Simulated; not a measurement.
```
Ba O
1.0
     0.00000    2.54840    2.54840
     2.54840    0.00000    2.54840
     2.54840    2.54840    0.00000
Ba O
1 1
Direct
  0.00000 0.00000 0.00000
  0.50000 0.50000 0.50000
```

```yaml
orbitals: PBE
datasets: hard PAW set made for 700 eV
k_mesh: 4×4×4
empty_bands: 87
response_cutoff: 200 eV
wave_cutoff: 700 eV
frequencies: contour deformation
q_→_0_term: the completed-sum build's own treatment
band_sums: completed
spin-orbit_coupling: off
```

Program: an electronic-structure code. The Kohn-Sham gap (direct at k = (0, -0.5, -0.5)) is 0.82 eV and the electronic dielectric constant on this mesh 4.5.

(1) Estimate the linearised G0W0 gap between these edges.

Results:

(1) 2.46 eV, a change of +1.64 eV. The valence edge moves by -1.48 eV (Z = 0.75) and the conduction edge by +0.15 eV (Z = 0.83).

This ran on a trial build of the method. The cell is a model at fixed atoms and needn't be the relaxed known crystal. Points k are given in fractions of the reciprocal vectors. The mesh is coarse, so these are values at the stated settings, not converged ones. The response is still cut, so the gap isn't quite at its basis limit. The build that completes the sums treats q → 0 its own way, which shifts gaps on a coarse mesh by up to tenths of an eV. The gap is read on the mesh, and the crystal's band edges can lie off it. Meshes this coarse can overestimate the dielectric constant by a tenth and more.
